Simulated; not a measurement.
# LuTe: the cost of one run

Program: an electronic-structure code. Level of theory: DFT PBEsol, scalar-relativistic, plane waves, PAW. These are calculated values, not measurements.

**1. The structure to begin with**

Symmetry: Fm-3m, No. 225, cubic system. Conventional cell: a = 5.981 Å, b = 5.981 Å, c = 5.981 Å, α = 90.00°, β = 90.00°, γ = 90.00°. Lu (site symmetry m-3m) has 6 Te at 2.99 Å as nearest neighbours. Around Te (site symmetry m-3m) lie 6 Lu at 2.99 Å.

Structure file:

```xyz
2
Lattice="0.0000 2.9904 2.9904 2.9904 0.0000 2.9904 2.9904 2.9904 0.0000" Properties=species:S:1:pos:R:3 pbc="T T T"
Lu    2.9904    2.9904    2.9904
Te    0.0000    0.0000    0.0000
```

**5. Setting up the map**

The energy is mapped over two homogeneous strains (x along [1 0 0], y along [0 1 0], z along [0 0 1] of the conventional cell).

First coordinate, strain +e along x and -e along y: 7 values from −4.00 %. Second coordinate, strain +e along z and -e/2 along x and y: 7 values from −4.00 %.

Nothing else is relaxed (symmetry fixes all fractional coordinates). Energies count from the relaxed crystal. Points are written as (first, second).

(The set-up runs are not shown.)

**6. The run at (0.00 %, −1.33 %)**

Contents of input.yaml:

```yaml
crystal:
  lattice:
    - [0.0, 2.9951996169, 2.9358401252]
    - [2.9951996169, 0.0, 2.9358401252]
    - [2.9951996169, 2.9951996169, 0.0]
  atoms:
    - { symbol: Lu, position: [0.5, 0.5, 0.5] }
    - { symbol: Te, position: [0.0, 0.0, 0.0] }
basis:
  ecutwfc: 420
kpoints:
  mp_grid: { grid: [14, 14, 14] }
hamiltonian:
  xc: pbesol
scf:
  occupations: { method: gaussian, width: 0.15 }
output:
  forces: true
  stress: true
  eigenvalues: true
```

On the command line:

```console
dft run input.yaml --threads 2 --pin off --max-ram 5120MiB --backend cpu --events-out ev --progress --plain --runs-dir out
```

Q: Estimate wall time and peak memory on 2 threads of Arm Neoverse V1, shared host.

About 10 s, with a peak of 0.52 GiB.
